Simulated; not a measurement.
# LaBi: relaxation and properties

The task here is to estimate one member of a computed series from the others.

Program: an electronic-structure code. Level of theory: DFT PBE, scalar-relativistic, plane waves, PAW. These are calculated values, not measurements.

## The starting structure

The structure is tetragonal, space group P4/mmm (No. 123). Conventional cell: a = 4.288 Å, b = 4.288 Å, c = 3.540 Å, α = 90.00°, β = 90.00°, γ = 90.00°. La (site symmetry 4/mmm) is surrounded by 8 Bi at 3.51 Å and 2 La at 3.54 Å. Around Bi (site symmetry 4/mmm) lie 8 La at 3.51 Å and 2 Bi at 3.54 Å.

Structure file:

```cif
data_structure
_symmetry_space_group_name_H-M 'P4/mmm'
_symmetry_Int_Tables_number 123
_cell_length_a 4.2876
_cell_length_b 4.2876
_cell_length_c 3.5400
_cell_angle_alpha 90.000
_cell_angle_beta 90.000
_cell_angle_gamma 90.000
_cell_volume 65.08
loop_
_atom_site_label
_atom_site_type_symbol
_atom_site_symmetry_multiplicity
_atom_site_Wyckoff_symbol
_atom_site_fract_x
_atom_site_fract_y
_atom_site_fract_z
_atom_site_occupancy
La1 La 1 a 0.00000 0.00000 0.00000 1
Bi1 Bi 1 d 0.50000 0.50000 0.50000 1
```

The first run:

(A quick probe on a coarse mesh, which set the mesh and smearing, is not shown.)

input.yaml

```yaml
crystal:
  lattice:
    - [4.28758184, 0.0, 0.0]
    - [0.0, 4.28758184, 0.0]
    - [0.0, 0.0, 3.54003195]
  atoms:
    - { symbol: La, position: [0.0, 0.0, 0.0] }
    - { symbol: Bi, position: [0.5, 0.5, 0.5] }
basis:
  ecutwfc: 420
kpoints:
  mp_grid: { grid: [10, 10, 12] }
hamiltonian:
  xc: pbe
scf:
  occupations: { method: gaussian, width: 0.1 }
output:
  forces: true
  stress: true
  eigenvalues: true
relax:
  adjacent_minimum: "off"
  f_tol: 0.005
  max_steps: 80
  cell: { stress_tol: 0.05 }
```

Run with:

```console
> dft run input.yaml --threads 1 --pin off --max-ram 2560MiB --backend cpu --events-out ev --progress --plain --runs-dir out
```

Among the steps run: Relaxing cell and atoms; Volume × 0.97; Volume × 1.03; Volume × 0.94; The cell scaled to 1.06 of its volume; Volume × 0.91; Volume × 1.10; Volume × 0.88.

One of the session's tables, all rows but one given; the rest of the session is left out.

It belongs to the step «Energy against volume». 

```
volume (Å³/atom)  energy above the lowest point (meV/atom)  pressure (GPa)
          28.634                                      92.6            8.48
          29.610                                      49.2            5.84
          30.587                                      20.7            3.58
          31.563                                         ?               ?
          32.539                                       0.0            0.01
          33.515                                       4.3           -1.39
          34.491                                      16.6           -2.60
          35.793                                      43.2           -3.93
```

Q: Estimate the row for volume (Å³/atom) = 31.563 from the others.

Worked estimate for «energy above the lowest point (meV/atom)». A straight line through the neighbours (30.587, 20.7) and (32.539, 0.0) gives 20.7 + (0.0 − 20.7) × (31.563 − 30.587) / (32.539 − 30.587) = 10.4; a parabola fitted to 4 rows on both sides gives 4.9.

As computed: energy above the lowest point (meV/atom): 5.0; pressure (GPa): 1.66. In «energy above the lowest point (meV/atom)» the line misses by +5.4 and the parabola by -0.1.

Wall time of the runs with 2 atoms in the input, where recorded: PBE single point, 1.8 s; PBE fixed-volume relaxation (7 runs), 20 to 35 s each; PBE cell relaxation, 30 s. They ran on one thread of Arm Neoverse V1. The times give a sense of scale, and aren't a controlled comparison. The hosts were shared, so the times are rough. The program was a development build.
